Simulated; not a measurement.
**Ga2SbP: the cell at several levels of theory**

Cell and atoms of Ga2SbP, ordered on the zincblende lattice (Pmn2_1) with 8 atoms a cell are relaxed in turn with PBE and r2SCAN. This is a trial cell built on a prototype, not taken from a measured structure, and it needn't be the compound's ground state.

The runs shown are made with an electronic-structure code. PAW datasets, plane waves, zero pressure. The structure was generated, not taken from experiment, and needn't be the ground state; spin polarisation is off.

**1. Starting point**

This is the cell as the run starts from it, not yet at rest; its lengths are not the crystal's.

It is orthorhombic, Pmn2_1 (No. 31); a = 3.955 Å, b = 7.911 Å, c = 5.594 Å in the conventional setting, 21.88 Å³ an atom. Around P lie 4 Ga at 2.42 Å; around Ga lie 3 P at 2.42 Å and 1 Sb at 2.42 Å; around Sb lie 4 Ga at 2.42 Å; around Ga lie 3 Sb at 2.42 Å and 1 P at 2.42 Å.

As a file:

```
P Ga Sb
1.0
     3.95527    0.00000    0.00000
     0.00000    7.91055    0.00000
     0.00000    0.00000    5.59360
P Ga Sb
2 4 2
Direct
  0.00000 0.37500 0.00000
  0.50000 0.62500 0.50000
  0.50000 0.37500 0.25000
  0.00000 0.62500 0.75000
  0.50000 0.87500 0.25000
  0.00000 0.12500 0.75000
  0.00000 0.87500 0.00000
  0.50000 0.12500 0.50000
```

**2. Relaxing with PBE**

input.yaml

```yaml
crystal:
  lattice:
    - [3.9552727373, 0.0, 0.0]
    - [0.0, 7.9105454747, 0.0]
    - [0.0, 0.0, 5.593600348]
  atoms:
    - { symbol: P, position: [0.0, 0.375, 0.0] }
    - { symbol: Ga, position: [0.5, 0.375, 0.25] }
    - { symbol: P, position: [0.5, 0.625, 0.5] }
    - { symbol: Ga, position: [0.0, 0.625, 0.75] }
    - { symbol: Sb, position: [0.0, 0.875, 0.0] }
    - { symbol: Ga, position: [0.5, 0.875, 0.25] }
    - { symbol: Sb, position: [0.5, 0.125, 0.5] }
    - { symbol: Ga, position: [0.0, 0.125, 0.75] }
kpoints:
  mp_grid: { grid: [6, 4, 4] }
hamiltonian:
  xc: pbe
scf:
  occupations: { method: fermi_dirac, width: 0.02 }
relax:
  f_tol: 0.005
  cell: {}
output:
  write_density: true
  write_potential: true
  elf: true
  volumetric_format: npy
```

The run is started by

```sh
$ dft run input.yaml --threads 2 --pin off --max-ram 20275MiB --backend cpu --events-out ev --progress --plain --runs-dir out
```

Log:

```text
Engine: dft, x86_64-unknown-linux-gnu
Pseudopotentials: kind: paw
Pseudopotential: P, paw, valence charge 5, recommended cutoff 420 eV (normal), P.paw
Pseudopotential: Ga, paw, valence charge 13, recommended cutoff 420 eV (normal), Ga.paw
Pseudopotential: Sb, paw, valence charge 15, recommended cutoff 420 eV (normal), Sb.paw
Functional definition: PBE
  parameter kappa = 0.804
  parameter beta = 0.06672455060314922
  exchange = pbe_x(kappa = kappa, mu = beta*pi^2/3)
  correlation = pbe_c(beta = beta)
Crystal: 8 atoms, lattice volume = 175.015 Å³
Basis set: ecut = 420 eV, 3409 PW (Γ), exchange–correlation on 54×108×80 points (8 copies of the dense FFT grid, shifted against one another)
Bands: 56, of which v1, the nominal top of the filled ones, is band 46 counted from 1 (45 counted from 0)
Symmetry: 4 space group operations
Space group: Pmn21 (ITA 31), of the structure as read, at distance tolerance 5.6e-5 Å
k-points: 36 of 96 (time reversal used)
Non-local potential: P, projectors of the file, l = 0: 2, l = 1: 2, l = 2: 2
Non-local potential: Ga, projectors of the file, l = 0: 2, l = 1: 2, l = 2: 3, l = 3: 1
Non-local potential: Sb, projectors of the file, l = 0: 2, l = 1: 2, l = 2: 2, l = 3: 2
PAW form: soft (Blöchl's): semilocal exchange-correlation on the pseudo side does not see the compensation charge
PAW one-centre angular grid: P, 110 points (default); XC on 64 Gauss nodes
PAW one-centre angular grid: Ga, 590 points (default); XC on 64 Gauss nodes
PAW one-centre angular grid: Sb, 590 points (default); XC on 64 Gauss nodes
Initial density: superposition of atomic densities (neutral atoms: chi_scale 0, normalization atom), corrected by the library's trained network
Initial wavefunctions: pseudopotential atomic-orbital guess
Functional: x = pbe(κ = 0.804, μ = 0.2195149727645171), c = pbe(β = 0.06672455060314922)
SCF iter   1: F=—  HF=-29612.570512 eV  |F-HF|=—  |Δ(HF+E_count)|=         —  Δρ=1.28e-3  dr2=6.02e-3  ethr=1.77e-3  ⟨swp⟩=7.6  Hψ=9210  notcnv=0  defer=1
preconditioner: auto → Resta (q_TF=auto, 2.451 Å⁻¹)  ε∞=3.8  [insulator: Δε(μ)=0.997 eV  Ē_g=14.277 eV  σ=0.020 eV  W_gap=1.00  n_scr=44 (ndim 8)  ℏωp=23.8 eV  f_vac=0.028  D(μ)=0.00/eV (n_scr^D=0)  ε∞_Penn≈3.8]
SCF iter   2: F=—  HF=-29612.566487 eV  |F-HF|=—  |Δ(HF+E_count)|=   4.03e-3  Δρ=7.66e-4  dr2=1.29e-3  ethr=6.54e-6  ⟨swp⟩=2.8  Hψ=4254  notcnv=0  defer=151
SCF iter   3: F=—  HF=-29612.566673 eV  |F-HF|=—  |Δ(HF+E_count)|=   1.86e-4  Δρ=3.08e-4  dr2=2.33e-4  ethr=1.41e-6  ⟨swp⟩=2.0  Hψ=3480  notcnv=0  defer=151
SCF iter   4: F=—  HF=-29612.566804 eV  |F-HF|=—  |Δ(HF+E_count)|=   1.30e-4  Δρ=1.26e-4  dr2=4.15e-5  ethr=2.53e-7  ⟨swp⟩=2.0  Hψ=3161  notcnv=0  defer=151
SCF iter   5: F=—  HF=-29612.566814 eV  |F-HF|=—  |Δ(HF+E_count)|=   1.02e-5  Δρ=6.94e-5  dr2=7.91e-6  ethr=4.51e-8  ⟨swp⟩=2.0  Hψ=3165  notcnv=0  defer=151
SCF iter   6: F=—  HF=-29612.566823 eV  |F-HF|=—  |Δ(HF+E_count)|=   9.04e-6  Δρ=2.15e-5  dr2=8.49e-7  ethr=8.60e-9  ⟨swp⟩=2.0  Hψ=3161  notcnv=0  defer=151
SCF iter   7: F=-29612.566825 eV  HF=-29612.566825 eV  |F-HF|=2.13e-8  |Δ(HF+E_count)|=   1.69e-6  Δρ=4.96e-6  dr2=4.07e-8  ethr=1.09e-10  ⟨swp⟩=9.8  Hψ=15827  notcnv=0
SCF 1 converged in 7 iterations: F = -29612.566825 eV  dr2 = 4.07e-8
relax step   1: F+E_penalty+E_count = -29612.56682451 eV  Δ(F+E_penalty+E_count) = +0.000e0 eV  max|allowed force component| = 1.953e0 eV/Å  Δτ_max = 0.0000 Å  P = +13.085 GPa  Ω = 175.015 Å³  (7 SCF iters, dr2 threshold 1.00e-7 eV, accepted)
Crystal: 8 atoms, lattice volume = 198.002 Å³
Basis set: ecut = 420 eV, 3873 PW (Γ), exchange–correlation on 54×108×80 points (8 copies of the dense FFT grid, shifted against one another)
Initial density: handed on by an earlier stage of this run
Initial wavefunctions: those handed on with the density
iter 1 solved again at ethr=2.73e-4 eV; its pass at ethr=3.10e-3 eV (dr2=2.51e-1 eV) is discarded
SCF iter   1: F=—  HF=-29614.365908 eV  |F-HF|=—  |Δ(HF+E_count)|=         —  Δρ=1.70e-2  dr2=2.52e-1  ethr=2.73e-4  ⟨swp⟩=2.3  Hψ=11742  notcnv=0
preconditioner: auto → Resta (q_TF=auto, 2.401 Å⁻¹)  ε∞=3.6  [insulator: Δε(μ)=0.274 eV  Ē_g=13.847 eV  σ=0.020 eV  W_gap=1.00  n_scr=44 (ndim 8)  ℏωp=22.4 eV  f_vac=0.070  D(μ)=0.00/eV (n_scr^D=0)  ε∞_Penn≈3.6]
SCF iter   2: F=—  HF=-29614.353037 eV  |F-HF|=—  |Δ(HF+E_count)|=   1.29e-2  Δρ=8.62e-3  dr2=7.27e-2  ethr=2.73e-4  ⟨swp⟩=4.0  Hψ=3791  notcnv=0
SCF iter   3: F=—  HF=-29614.367940 eV  |F-HF|=—  |Δ(HF+E_count)|=   1.49e-2  Δρ=1.90e-3  dr2=6.49e-3  ethr=7.90e-5  ⟨swp⟩=3.2  Hψ=4033  notcnv=0
SCF iter   4: F=—  HF=-29614.365803 eV  |F-HF|=—  |Δ(HF+E_count)|=   2.14e-3  Δρ=8.22e-4  dr2=1.49e-3  ethr=7.05e-6  ⟨swp⟩=2.2  Hψ=3689  notcnv=0  defer=6
SCF iter   5: F=—  HF=-29614.366708 eV  |F-HF|=—  |Δ(HF+E_count)|=   9.05e-4  Δρ=2.14e-4  dr2=1.36e-4  ethr=1.61e-6  ⟨swp⟩=2.0  Hψ=3595  notcnv=0  defer=6
SCF iter   6: F=—  HF=-29614.366885 eV  |F-HF|=—  |Δ(HF+E_count)|=   1.78e-4  Δρ=5.81e-5  dr2=1.04e-5  ethr=1.48e-7  ⟨swp⟩=3.0  Hψ=3749  notcnv=0  defer=6
SCF iter   7: F=-29614.366899 eV  HF=-29614.366899 eV  |F-HF|=8.89e-8  |Δ(HF+E_count)|=   1.40e-5  Δρ=1.93e-5  dr2=7.40e-7  ethr=8.70e-10  ⟨swp⟩=10.7  Hψ=17177  notcnv=0
SCF 2 converged in 7 iterations: F = -29614.366899 eV  dr2 = 7.40e-7
relax step   2: F+E_penalty+E_count = -29614.36689937 eV  Δ(F+E_penalty+E_count) = -1.800e0 eV  max|allowed force component| = 2.211e-1 eV/Å  Δτ_max = 0.1966 Å  P = +0.699 GPa  Ω = 198.002 Å³  energy of the carried Pulay correction = -5.645e-3 eV  (7 SCF iters, dr2 threshold 8.00e-7 eV, accepted)
Crystal: 8 atoms, lattice volume = 199.709 Å³
Basis set: ecut = 420 eV, 3897 PW (Γ), exchange–correlation on 54×108×80 points (8 copies of the dense FFT grid, shifted against one another)
iter 1 solved again at ethr=6.33e-6 eV; its pass at ethr=3.10e-3 eV (dr2=5.83e-3 eV) is discarded
SCF iter   1: F=—  HF=-29614.387250 eV  |F-HF|=—  |Δ(HF+E_count)|=         —  Δρ=2.71e-3  dr2=5.96e-3  ethr=6.33e-6  ⟨swp⟩=3.5  Hψ=11427  notcnv=0
preconditioner: auto → LDOS  [insulator: Δε(μ)=0.333 eV  Ē_g=13.704 eV  σ=0.020 eV  W_gap=0.69  n_scr=44 (ndim 8)  ℏωp=22.3 eV  f_vac=0.039  D(μ)=0.80/eV (n_scr^D=2)  ε∞_Penn≈3.6  β→1.0]
SCF iter   2: F=—  HF=-29614.388005 eV  |F-HF|=—  |Δ(HF+E_count)|=   7.56e-4  Δρ=7.76e-4  dr2=4.60e-3  ethr=6.33e-6  ⟨swp⟩=3.2  Hψ=4332  notcnv=0
SCF iter   3: F=—  HF=-29614.387513 eV  |F-HF|=—  |Δ(HF+E_count)|=   4.92e-4  Δρ=4.91e-4  dr2=2.87e-3  ethr=5.00e-6  ⟨swp⟩=3.2  Hψ=4293  notcnv=0
SCF iter   4: F=—  HF=-29614.387021 eV  |F-HF|=—  |Δ(HF+E_count)|=   4.92e-4  Δρ=2.27e-4  dr2=4.46e-4  ethr=3.12e-6  ⟨swp⟩=2.0  Hψ=2201  notcnv=0
SCF iter   5: F=—  HF=-29614.386926 eV  |F-HF|=—  |Δ(HF+E_count)|=   9.52e-5  Δρ=4.83e-5  dr2=2.46e-5  ethr=4.85e-7  ⟨swp⟩=3.0  Hψ=3809  notcnv=0
SCF iter   6: F=-29614.386920 eV  HF=-29614.386921 eV  |F-HF|=3.62e-7  |Δ(HF+E_count)|=   5.30e-6  Δρ=1.02e-5  dr2=5.11e-7  ethr=8.70e-10  ⟨swp⟩=9.8  Hψ=17092  notcnv=0
SCF 3 converged in 6 iterations: F = -29614.386920 eV  dr2 = 5.11e-7
relax step   3: F+E_penalty+E_count = -29614.38692019 eV  Δ(F+E_penalty+E_count) = -2.002e-2 eV  max|allowed force component| = 7.396e-2 eV/Å  Δτ_max = 0.0415 Å  P = +0.188 GPa  Ω = 199.709 Å³  energy of the carried Pulay correction = -6.036e-3 eV  (6 SCF iters, dr2 threshold 8.00e-7 eV, accepted)
[... 10 lines left out ...]
relax step   4: F+E_penalty+E_count = -29614.39112644 eV  Δ(F+E_penalty+E_count) = -4.206e-3 eV  max|allowed force component| = 1.180e-2 eV/Å  Δτ_max = 0.0163 Å  P = +0.029 GPa  Ω = 200.316 Å³  energy of the carried Pulay correction = -6.174e-3 eV  (5 SCF iters, dr2 threshold 5.62e-7 eV, accepted)
[... 9 lines left out ...]
relax step   5: F+E_penalty+E_count = -29614.39114826 eV  Δ(F+E_penalty+E_count) = -2.182e-5 eV  max|allowed force component| = 5.599e-3 eV/Å  Δτ_max = 0.0008 Å  P = +0.007 GPa  Ω = 200.391 Å³  energy of the carried Pulay correction = -6.192e-3 eV  (5 SCF iters, dr2 threshold 8.70e-9 eV, accepted)
[... 9 lines left out ...]
relax step   6: F+E_penalty+E_count = -29614.39115295 eV  Δ(F+E_penalty+E_count) = -4.697e-6 eV  max|allowed force component| = 1.012e-3 eV/Å  Δτ_max = 0.0011 Å  P = +0.000 GPa  Ω = 200.413 Å³  energy of the carried Pulay correction = -6.197e-3 eV  (5 SCF iters, dr2 threshold 1.96e-9 eV, accepted)
Basis set: ecut = 420 eV, 3881 PW (Γ), exchange–correlation on 60×120×80 points (8 copies of the dense FFT grid, shifted against one another)
Initial wavefunctions: pseudopotential atomic-orbital guess (no wavefunctions were taken with the density)
iter 1 solved again at ethr=9.24e-7 eV; its pass at ethr=3.10e-3 eV (dr2=8.50e-4 eV) is discarded
SCF iter   1: F=—  HF=-29614.359451 eV  |F-HF|=—  |Δ(HF+E_count)|=         —  Δρ=1.06e-3  dr2=7.63e-5  ethr=9.24e-7  ⟨swp⟩=3.6  Hψ=13954  notcnv=0
preconditioner: auto → LDOS  [insulator: Δε(μ)=0.325 eV  Ē_g=13.694 eV  σ=0.020 eV  W_gap=0.67  n_scr=44 (ndim 8)  ℏωp=22.3 eV  f_vac=0.038  D(μ)=0.79/eV (n_scr^D=2)  ε∞_Penn≈3.6  β→1.0]
SCF iter   2: F=—  HF=-29614.398583 eV  |F-HF|=—  |Δ(HF+E_count)|=   3.91e-2  Δρ=9.37e-5  dr2=3.49e-5  ethr=8.30e-8  ⟨swp⟩=2.8  Hψ=3737  notcnv=0
SCF iter   3: F=—  HF=-29614.398520 eV  |F-HF|=—  |Δ(HF+E_count)|=   6.33e-5  Δρ=5.22e-5  dr2=3.89e-6  ethr=3.80e-8  ⟨swp⟩=2.0  Hψ=3313  notcnv=0
SCF iter   4: F=—  HF=-29614.398580 eV  |F-HF|=—  |Δ(HF+E_count)|=   6.08e-5  Δρ=3.15e-5  dr2=2.18e-6  ethr=4.22e-9  ⟨swp⟩=2.2  Hψ=3323  notcnv=0
SCF iter   5: F=—  HF=-29614.398582 eV  |F-HF|=—  |Δ(HF+E_count)|=   1.62e-6  Δρ=4.61e-6  dr2=1.14e-7  ethr=2.37e-9  ⟨swp⟩=2.0  Hψ=3314  notcnv=0
SCF iter   6: F=—  HF=-29614.398582 eV  |F-HF|=—  |Δ(HF+E_count)|=   3.55e-9  Δρ=2.00e-6  dr2=2.88e-8  ethr=1.24e-10  ⟨swp⟩=2.9  Hψ=3454  notcnv=0
SCF iter   7: F=—  HF=-29614.398582 eV  |F-HF|=—  |Δ(HF+E_count)|=   4.27e-9  Δρ=8.14e-7  dr2=7.18e-10  ethr=3.13e-11  ⟨swp⟩=3.0  Hψ=3909  notcnv=0
SCF iter   8: F=-29614.398582 eV  HF=-29614.398582 eV  |F-HF|=2.69e-10  |Δ(HF+E_count)|=   9.01e-9  Δρ=1.79e-7  dr2=7.86e-11  ethr=1.00e-12  ⟨swp⟩=7.1  Hψ=12300  notcnv=0
SCF 7 converged in 8 iterations: F = -29614.398582 eV  dr2 = 7.86e-11
relax step   7: F+E_penalty+E_count = -29614.39858204 eV  Δ(F+E_penalty+E_count) = -7.429e-3 eV  max|allowed force component| = 1.642e-3 eV/Å  Δτ_max = 0.0000 Å  P = +0.026 GPa  Ω = 200.413 Å³  stress off target by 3.22e-2 GPa  SCF on the basis re-selected at this cell (its energy is not comparable with the rows above)  (8 SCF iters)
basis re-selected at this cell: Δ(F+E_penalty+E_count) = -7.429e-3 eV, ΔP = +0.026 GPa vs the last step (what re-selecting the basis moved, of the pressure what is left beyond the Pulay correction that the steps carried, after the strain that the cell walked since its last selection, with what the two solves' SCF thresholds leave and, on support functions, any second-order correction that the steps lacked; it is no measure of the basis error at this ecutwfc). The dense FFT grid was sized anew with the basis: this SCF ran on 30×60×40 points, the steps before it on 27×54×40, so part of this shift can come from that change (see relax.cell in the input reference). This SCF's stress stands 3.22e-2 GPa from its target on what of the cell is left free (relax.cell.stress_tol is 5.00e-2 GPa) and its largest allowed force component is 1.64e-3 eV/Å (relax.f_tol is 5.00e-3 eV/Å): within both
SCF converged after 8 iterations
Free energy (F): -29614.398582 eV
Harris-Foulkes:  -29614.398582 eV  (|F-HF|=2.69e-10)
Internal energy: -29614.397591 eV  (E = F + TS)
E sigma→0 (E₀):  -29614.398087 eV
Entropy (-TS):   -0.000991 eV (-0.124 meV/atom)
Fermi energy:    7.545123 eV
--- Per-component energies (eV) ---
  E_band       = -659.652058
  E_kinetic    = 1014.205410
  E_local      = -12427.072196  (includes V_loc(G=0)·N_el)
  E_nonlocal   = 2491.850524
  E_hartree    = 5728.768240
  E_xc         = -673.945635
  E_vxc        = -543.003595  (∫ρ·V_xc dr)
  E_paw        = -18246.987307  (= ΣΔE_a)
  E_vpaw       = -2653.168447  (= ΣTr[D̂ρ^β])
  E_aug_tail   = -0.000466  (compensation charges beyond the density's cutoff)
  E_ewald      = -7501.216163
  E_smearing   = -0.000991  (= −TS)
  E_closure    = 0.000000  (closes the sum)
  Σ components = -29614.398582   (vs F -29614.398582, Δ=0.00e0)
--- Forces (eV/Å), atoms counted from 1 ---
  atom   1  P      0.00000000    -0.00010972    -0.00045408
  atom   2  Ga     0.00000000     0.00037398    -0.00059766
  atom   3  P      0.00000000     0.00010972    -0.00045408
  atom   4  Ga     0.00000000    -0.00037398    -0.00059766
  atom   5  Sb     0.00000000     0.00047669     0.00013519
  atom   6  Ga    -0.00000000    -0.00164188     0.00091635
  atom   7  Sb     0.00000000    -0.00047669     0.00013519
  atom   8  Ga    -0.00000000     0.00164188     0.00091635
  max |Σ_I F_I| component: 3.89e-7 eV/Å
--- Stress (GPa, compression-positive) ---
        0.026845       0.000000       0.000000
        0.000000       0.032221       0.000000
        0.000000       0.000000       0.020192
  P = ⅓ Tr σ = 0.0264 GPa (0.264 kbar)
--- Band table (eV; the first three rows and the last of 36) ---
  k-point 0: bands = ["-21.2488", "-21.2471", "-21.2452", "-21.2441", "-21.2424", "-21.2385", "-21.2272", "-21.2258", "-21.2234", "-21.2211", "-7.8069", "-7.7691", "-7.7518", "-7.7407", "-7.7316", "-7.7142", "-7.6993", "-7.6903", "-7.6782", "-7.6743", "-7.5713", "-7.5617", "-7.5528", "-7.5308", "-7.5252", "-7.5200", "-7.4963", "-7.4887", "-7.4877", "-7.4847", "-4.7595", "-3.2514", "-2.9210", "-1.8896", "0.4625", "1.7172", "1.7318", "3.9277", "3.9346", "4.2843", "4.6367", "5.5992", "6.2659", "6.9941", "7.0444", "7.4957", "7.5237", "8.2036", "8.3976", "9.5907", "9.8689", "10.3782", "10.5292", "10.5500", "12.2049", "12.2296"]
  k-point 1: bands = ["-21.2484", "-21.2466", "-21.2458", "-21.2445", "-21.2419", "-21.2392", "-21.2270", "-21.2260", "-21.2230", "-21.2214", "-7.8024", "-7.7762", "-7.7492", "-7.7373", "-7.7347", "-7.7189", "-7.6971", "-7.6905", "-7.6769", "-7.6746", "-7.5698", "-7.5637", "-7.5503", "-7.5302", "-7.5295", "-7.5220", "-7.4947", "-7.4887", "-7.4878", "-7.4850", "-4.5476", "-3.3761", "-2.8348", "-2.3741", "1.1260", "1.1699", "1.4563", "4.4854", "4.6009", "4.8664", "5.0454", "5.2742", "5.4708", "6.3489", "6.4848", "7.0307", "8.1438", "8.7058", "8.7991", "9.3673", "9.5311", "10.0256", "11.2757", "11.3160", "11.4054", "11.4405"]
  k-point 2: bands = ["-21.2472", "-21.2472", "-21.2455", "-21.2455", "-21.2406", "-21.2406", "-21.2264", "-21.2264", "-21.2221", "-21.2221", "-7.7905", "-7.7905", "-7.7422", "-7.7422", "-7.7287", "-7.7287", "-7.6929", "-7.6929", "-7.6753", "-7.6753", "-7.5671", "-7.5671", "-7.5413", "-7.5413", "-7.5262", "-7.5262", "-7.4914", "-7.4914", "-7.4861", "-7.4861", "-3.9704", "-3.9704", "-2.6741", "-2.6741", "0.7656", "0.7656", "3.1823", "3.1823", "4.9996", "4.9996", "5.3404", "5.3404", "6.2053", "6.2053", "6.5688", "6.5688", "7.8525", "7.8525", "8.9121", "8.9121", "9.9688", "9.9688", "11.2770", "11.2770", "11.5939", "11.5939"]
  k-point 35: bands = ["-21.2465", "-21.2465", "-21.2436", "-21.2436", "-21.2427", "-21.2427", "-21.2239", "-21.2239", "-21.2206", "-21.2206", "-7.7998", "-7.7998", "-7.7372", "-7.7372", "-7.7193", "-7.7193", "-7.6868", "-7.6868", "-7.6844", "-7.6844", "-7.5677", "-7.5677", "-7.5442", "-7.5442", "-7.5248", "-7.5248", "-7.4926", "-7.4926", "-7.4867", "-7.4867", "-3.1763", "-3.1763", "-1.9255", "-1.9255", "0.6496", "0.6496", "1.1328", "1.1328", "3.8234", "3.8234", "4.2024", "4.2024", "5.0689", "5.0689", "5.5536", "5.5536", "9.6243", "9.6243", "9.9863", "9.9863", "10.6314", "10.6314", "11.3614", "11.3614", "12.6135", "12.6135"]
--- Relaxed structure (6 steps of the walk, 6 accepted, 1 SCFs on fresh bases) ---
  F+E_penalty+E_count = -29614.39858204 eV   max|allowed force component| = 1.642e-3 eV/Å   (the final SCF, on the basis selected at the relaxed cell)
  cell:  # Å, volume = 200.4134 Å³
    - [4.140921517739185, 0.0, 0.0]
    - [0.0, 8.304207349452332, 0.0]
    - [0.0, 0.0, 5.828161068078688]
  atoms:
    - { symbol: P, position: [3.499789368440036e-35, 0.38902116522720137, -0.0013297744648252078] }
    - { symbol: Ga, position: [0.5, 0.3931822302053097, 0.22591960566901154] }
    - { symbol: P, position: [0.5, 0.6109788347727985, 0.4986702255351748] }
    - { symbol: Ga, position: [-2.5868008375426353e-35, 0.6068177697946904, 0.7259196056690113] }
    - { symbol: Sb, position: [-2.5868008375426353e-35, 0.8666102144475526, -0.0010969556882273396] }
    - { symbol: Ga, position: [0.5, 0.8520735517309705, 0.27650712448404097] }
    - { symbol: Sb, position: [0.5, 0.13338978555244746, 0.4989030443117726] }
    - { symbol: Ga, position: [-2.5868008375426353e-35, 0.14792644826902956, 0.7765071244840408] }
```

Run time: 88 s. Hardware: 2 threads of AMD EPYC 7R13 (Zen 3), shared host; peak memory 0.87 GiB.

The steps:

```tsv
step	energy change (meV/atom)	largest force (eV/Å)	pressure (GPa)	volume (Å³/atom)
1	0.0	1.9532	13.08	21.877
2	-225.0	0.2211	0.70	24.750
3	-227.5	0.0740	0.19	24.964
4	-228.0	0.0118	0.03	25.039
5	-228.0	0.0056	0.01	25.049
6	-228.0	0.0010	0.00	25.052
7	-229.0	0.0016	0.03	25.052
```

Step 7 solves the same cell on a plane-wave basis chosen anew, so the energy can jump there without a move.

The table lists every geometry solved, with passes on a fresh basis, whose energies don't compare exactly with the rows above.

|  | before | after | change |
| --- | --- | --- | --- |
| a (Å) | 3.955 | 4.141 | +4.69 % |
| b (Å) | 7.911 | 8.304 | +4.98 % |
| c (Å) | 5.594 | 5.828 | +4.19 % |
| volume (Å³/atom) | 21.877 | 25.052 | +14.51 % |
| shortest distance (Å) | 2.422 | 2.384 | -1.56 % |
| space group | Pmn2_1 | Pmn2_1 | same |

Density in a lattice plane of the grid's cell (edges 8.30 and 5.83 Å, at 0.000 of the third edge), which holds P and Ga and Sb.

Ten even steps from '0' (0.01 e/Å³) to '9' (35.02 e/Å³):
```
000000000000000000001210
000110000000000000000000
001891000000003300000000
000230000000008910000000
000000000000001100000000
000000000000000000000000
000000000000000000000000
000000000000000000000000
000000000000000000000000
000000000000000000000000
000000000000000000000000
000000000000000000000000
000000000000000000001210
000000000000000000004620
```
Columns run along the first of these edges and rows up along the second, over one cell in 24 and 14 even steps from the bottom left corner. Atoms in the plane (fractional): P at (0.39, 1.00), Ga at (0.61, 0.73), Sb at (0.87, 1.00), Ga at (0.15, 0.78).

ELF in the same plane.

Ten even steps from '0' (0.00) to '9' (0.90):
```
663224898249973357520013
742112489899732236753345
531011356777310013676556
322001222333311112455433
222222220012221122321101
123333210001222222100000
011222100000122221000000
000110000000001100000000
000000000000000000001100
000000001221000000134431
210000135775310002455554
431001468888630013443334
453114785237751024430013
575336893005863245410002
```
Columns run along the first of these edges and rows up along the second, over one cell in 24 and 14 even steps from the bottom left corner. Atoms in the plane (fractional): P at (0.39, 1.00), Ga at (0.61, 0.73), Sb at (0.87, 1.00), Ga at (0.15, 0.78).

Both are smooth fields of the valence electrons: close to the nuclei they are not physical.

Maxima of ELF outside the ion cores: 0.91 on the P–Ga line, 0.9 Å from P; 0.72 on the Ga–Sb line, 1.4 Å from Ga.

(Part 1 of 2 ends here.)
